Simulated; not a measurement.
Molecular dynamics on a 1×1×1 supercell (4 atoms) of LiTlSe2 (ordering on zincblende), relaxed with r2SCAN. Forces come from PBE in a plane-wave code: constant energy and volume (NVE), velocities drawn at 2200 K, steps of 1 fs. Computed, non-magnetic; the trajectory is short and the cell small, so nothing here is a converged average. The structure comes from a prototype and may be hypothetical.

```yaml
crystal:
  lattice:
    - [2.1308925953, 1.2302714135, 6.9460713349]
    - [-2.1308925953, 1.2302714135, 6.9460713349]
    - [0.0, -2.460542827, 6.9460713349]
  atoms:
    - { symbol: Li, position: [1.0110853203, 0.0110853203, 0.0110853203] }
    - { symbol: Tl, position: [0.4892598125, 0.4892598125, 0.4892598125] }
    - { symbol: Se, position: [0.3671442196, 0.3671442196, 0.3671442196] }
    - { symbol: Se, position: [0.8825106475, 0.8825106475, 0.8825106475] }
kpoints:
  mp_grid: { grid: [4, 4, 4] }
hamiltonian:
  xc: pbe
scf:
  occupations: { method: fermi_dirac, width: 0.19 }
md:
  ensemble: nve
  temperature: 2200
  timestep: 1.0
  n_steps: 40
  initial_velocities: maxwell_boltzmann
  seed: 1247
```

Run as `dft run input.yaml --threads 4 --pin off --max-ram 3686MiB --backend cpu --events-out ev --progress --plain --runs-dir out`. Wall time 100 s on 4 threads of Arm Neoverse N1, on a shared host, load about 0.9 per core; peak host memory 0.49 GiB.

Q: How do temperature and energy develop?

A: The temperature goes from 2200 K to 1126 K in 40 fs. The atoms start on their lattice sites with kinetic energy alone, so much of it first passes into potential energy. The conserved energy stays within 0.03 meV an atom. By the last step the atoms have moved 0.27 Å in the root mean square, the drift of the whole cell taken out, 0.41 Å at most.

| step | t (fs) | T (K) | free energy F from step 0 (meV/atom) | kinetic energy (meV/atom) | largest force (eV/Å) |
| --- | --- | --- | --- | --- | --- |
| 0 | 0 | 2200 | 0.0 | 213.3 | 0.29 |
| 1 | 1 | 2196 | 0.4 | 212.9 | 0.31 |
| 2 | 2 | 2189 | 1.1 | 212.2 | 0.33 |
| 3 | 3 | 2178 | 2.1 | 211.2 | 0.35 |
| 4 | 4 | 2164 | 3.5 | 209.8 | 0.38 |
| 5 | 5 | 2147 | 5.2 | 208.1 | 0.41 |
| 6 | 6 | 2126 | 7.2 | 206.1 | 0.44 |
| 7 | 7 | 2103 | 9.4 | 203.9 | 0.47 |
| 8 | 8 | 2077 | 11.9 | 201.3 | 0.50 |
| 9 | 9 | 2048 | 14.7 | 198.6 | 0.54 |
| 10 | 10 | 2018 | 17.7 | 195.6 | 0.57 |
| 11 | 11 | 1985 | 20.8 | 192.4 | 0.61 |
| 12 | 12 | 1951 | 24.2 | 189.1 | 0.66 |
| 13 | 13 | 1915 | 27.6 | 185.7 | 0.71 |
| 14 | 14 | 1878 | 31.2 | 182.1 | 0.76 |
| 15 | 15 | 1841 | 34.8 | 178.5 | 0.81 |
| 16 | 16 | 1803 | 38.5 | 174.8 | 0.86 |
| 17 | 17 | 1765 | 42.2 | 171.1 | 0.91 |
| 18 | 18 | 1727 | 45.9 | 167.4 | 0.96 |
| 19 | 19 | 1690 | 49.5 | 163.8 | 1.01 |
| 20 | 20 | 1653 | 53.1 | 160.2 | 1.05 |
| 21 | 21 | 1616 | 56.6 | 156.7 | 1.10 |
| 22 | 22 | 1581 | 60.0 | 153.3 | 1.15 |
| 23 | 23 | 1547 | 63.4 | 149.9 | 1.20 |
| 24 | 24 | 1513 | 66.6 | 146.7 | 1.25 |
| 25 | 25 | 1481 | 69.7 | 143.6 | 1.29 |
| 26 | 26 | 1451 | 72.7 | 140.6 | 1.34 |
| 27 | 27 | 1421 | 75.6 | 137.8 | 1.38 |
| 28 | 28 | 1392 | 78.3 | 135.0 | 1.43 |
| 29 | 29 | 1365 | 81.0 | 132.3 | 1.47 |
| 30 | 30 | 1339 | 83.5 | 129.8 | 1.51 |
| 31 | 31 | 1314 | 86.0 | 127.4 | 1.55 |
| 32 | 32 | 1289 | 88.3 | 125.0 | 1.59 |
| 33 | 33 | 1266 | 90.6 | 122.7 | 1.63 |
| 34 | 34 | 1244 | 92.7 | 120.6 | 1.66 |
| 35 | 35 | 1222 | 94.8 | 118.5 | 1.69 |
| 36 | 36 | 1201 | 96.9 | 116.5 | 1.72 |
| 37 | 37 | 1181 | 98.8 | 114.5 | 1.75 |
| 38 | 38 | 1162 | 100.6 | 112.7 | 1.78 |
| 39 | 39 | 1144 | 102.4 | 110.9 | 1.80 |
| 40 | 40 | 1126 | 104.1 | 109.2 | 1.82 |

Positions (Å) and forces (eV/Å) at step 40:
```
Li   2.032   1.087   7.458     0.150  -0.021  -0.296
Tl   0.059  -0.091  10.176    -1.080   0.776  -0.250
Se  -0.056  -0.154   7.665    -0.235   0.168  -0.499
Se  -0.089   0.403  18.401     1.165  -0.923   1.045
```
